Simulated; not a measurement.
## CsCl-type BaPb

Computed with an electronic-structure code (plane waves, PAW, 500 eV cutoff): r²SCAN, scalar-relativistic, no spin polarisation, Γ-centred 8×8×8 mesh, 0.05 eV Gaussian smearing. The datasets are the program's generated set soft_2.

```yaml
crystal:
  lattice:
    - [4.29616, 0.00000, 0.00000]
    - [0.00000, 4.29616, 0.00000]
    - [0.00000, 0.00000, 4.29616]
  atoms:
    - { symbol: Ba, position: [0.00000, 0.00000, 0.00000] }
    - { symbol: Pb, position: [0.50000, 0.50000, 0.50000] }
```

The start was a prototype's sites filled with these elements, not a measured cell.

The run above is the reference. The same cell was run again with other input settings; several of them aren't fit for production, so the rows show the settings' effect and aren't properties of the material.

| keys changed | outcome | ΔE (meV/atom) | P (GPa) | gap on the mesh (eV) | cell moment (μB) | largest force component (eV/Å) | SCF iterations | rough core-seconds | new warnings |
| --- | --- | --- | --- | --- | --- | --- | --- | --- | --- |
| none (reference) | converged | 0.0 | 0.0 | metal | – | 0.000 | – | – | – |
| hamiltonian.xc: "r2scan" → "pbe"; crystal.symmetry: {"detect": false}; hamiltonian.pseudopotentials: {"kind": "nc"} | converged | – | 0.4 | metal | – | 0.000 | 7 | 50 | cutoff below recommended |
| scf.convergence.dr2_threshold: 1e-11; basis.ecutwfc: 500 → "550 eV" | converged | -0.1 | 0.0 | metal | – | 0.000 | 8 | 10 | – |
| scf.initial_density.chi_scale: 0.0 | converged | 0.0 | 0.0 | metal | – | 0.000 | 7 | 6 | – |

These changes also left energy (to 0.1 meV/atom), pressure, gap, moment and forces as in the reference: scf.eigensolver.kind: "davidson"; basis.precision: "f64" | basis.xc_grid: 3 | scf.mixing.preconditioner: "kerker"; scf.occupations.method: "gaussian" → "methfessel_paxton".

ΔE is the energy with the smearing extrapolated to zero. It is left out where the change alters the Hamiltonian or the spin treatment. The varied runs start from atomic densities (corrected by the program's trained start where that serves), with the default search for lower states unless a row changes it.

Question: What happens with these changes: scf.occupations.width: 0.05 → null; scf.occupations.method: "gaussian" → "tetrahedron"?

Answer: outcome converged, ΔE (meV/atom) 0.4, P (GPa) -0.1, gap on the mesh (eV) metal, largest force component (eV/Å) 0.000, SCF iterations 7, rough core-seconds 6, new warnings band table not solved further; tetrahedron derivatives may miss energy slope.

Question: What happens with these changes: basis.ecutwfc: 500 → "400 eV"?

Answer: outcome converged, ΔE (meV/atom) 0.7, P (GPa) 0.0, gap on the mesh (eV) metal, largest force component (eV/Å) 0.000, SCF iterations 6, rough core-seconds 4, new warnings cutoff below recommended.

Changing scf.initial_density.chi_scale only steers the path to self-consistency, so the energy stays within 0.5 meV/atom.

Other pseudopotential files need their own cutoff; where it is too low, pressure and moments show the cutoff and not the files.

1 further run (cut off, refused for memory, with changed atoms or starts, or in doubt) is left out.

Of the reference: For elements this heavy, spin–orbit coupling would shift levels and gaps; it isn't included here.

Hardware for the timed runs behind this: 2 threads of Arm Neoverse V2. The hosts were shared, and the program was a development build.
